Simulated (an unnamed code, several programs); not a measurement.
Ga₂SbAs, ordered on the wurtzite lattice (P3m1) with 4 atoms a cell, relaxed with r2SCAN in the unnamed code (plane waves, PAW): the symmetry is P3m1 (No. 156, trigonal); conventional cell a = 4.165 Å, c = 6.870 Å, 25.81 Å³ an atom. As has 4 Ga at 2.46–2.52 Å; Sb has 4 Ga at 2.60–2.66 Å; Ga has 1 As at 2.46 Å and 3 Sb at 2.60 Å; Ga has 3 As at 2.52 Å and 1 Sb at 2.66 Å. The cell was then scaled with its shape and fractional coordinates held, which makes it stiffer than a relaxed compression. Values at 0 K without nuclear motion; spin polarisation is off, and the phase may be a hypothetical one.

```tsv
V (Å³/atom)	E (meV/atom)
24.259	19.74
25.807	0.00
26.581	4.20
27.355	15.85
```

(1) Pass a cubic E = c₀ + c₁u + c₂u² + c₃u³, with u = V − 26.001 Å³, through these points.

(2) Where is the minimum, and what bulk modulus follows?

(3) Predict the energy and the pressure at the withheld volume, 25.033 Å³.

Results:

(1) c₀ = 0.27, c₁ = +2.813, c₂ = 7.123, c₃ = -0.5203 (meV and Å³).

(2) dE/du = 0 at u = -0.193, so V₀ = 25.81 Å³. B = V₀ d²E/dV² = 25.81 × (2c₂ + 6c₃u) = 25.81 × 14.850 = 383 meV/Å³, and 1 meV/Å³ is 0.16022 GPa: 61 GPa. A third-order Birch-Murnaghan fit to all five points gives 25.80 Å³ and 61 GPa.

(3) With u = -0.968: E ≈ 4.69 meV and P = −dE/dV ≈ +1.99 GPa. The run gives 4.64 meV and, from its stress, +1.98 GPa.

Time and hardware: 5 of the runs behind this (r2SCAN single point; inputs of 4 atoms) took 8.6 to 12 s of wall time each (median 9.4 s), on 2 threads of Arm Neoverse V2. Launch command: `dft run input.yaml --threads 2 --pin off --max-ram 2764MiB --backend cpu --events-out ev --progress --plain --runs-dir out`. The hosts were shared with other jobs. The unnamed code was a development build.
